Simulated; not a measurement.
Formation energy of GdS in the PbO-type structure

The computed numbers are results of PBEsol, scalar-relativistic (collinear spin) in a plane-wave PAW code at 420 eV, 6×6×6 k-mesh, Gaussian smearing of 0.05 eV. The datasets are the program's generated set soft_2.

This is a trial structure: such lanthanide and actinide compounds mostly take the rock-salt structure.

It takes space group P4/nmm (No. 129, tetragonal). Conventional cell: a = 4.780 Å, b = 4.780 Å, c = 5.504 Å, α = 90.00°, β = 90.00°, γ = 90.00°. Around Gd (site symmetry 4mm) lie 4 S at 2.68 Å. S (site symmetry -4m2) is surrounded by 4 Gd at 2.68 Å. (Neighbours are counted to 15 % beyond the shortest distance.)

The elements were computed in their standard states with the same datasets, cutoff and functional. The compound's run is ferromagnetic, with site spin moments Gd 6.89 μB. Absolute energies hang on the potentials; compare differences alone.

Energy of the relaxed cell (4 atoms, smearing extrapolated to zero): -20231.425 eV. Elements, in eV/atom: Gd -9227.984, S -884.892.

Q: What is the formation energy?

A: [-20231.425 − (2 × -9227.984 + 2 × -884.892)] / 4 = -1.42 eV/atom, or -137 kJ per mole of atoms.

The value is for 0 K, without zero-point energy. Uncorrected semilocal values for oxides, chalcogenides and halides often miss by tenths of an eV an atom. A negative value shows stability against the elements alone, not against other compounds or structures.

Without a U the 4f levels of Gd lie too near the Fermi level, so their share of the states there, and what hangs on it, is overstated. Scalar-relativistic only: spin–orbit splittings of the heavy atoms' levels are missing. The run wasn't fully tested for a lower electronic state. Site moments are of spin, integrated over atomic spheres. No antiparallel order was tried.

Cost: the run behind this (4 atoms in its input, 2 SCF iterations) took 47 s (wall time) on 4 threads of Arm Neoverse N1, with a peak memory of 1.1 GiB. Command: `dft run input.yaml --threads 4 --pin off --max-ram 4096MiB --backend cpu --events-out ev --progress --plain --runs-dir out`. The host was shared, so the time is rough. The program was a development build.
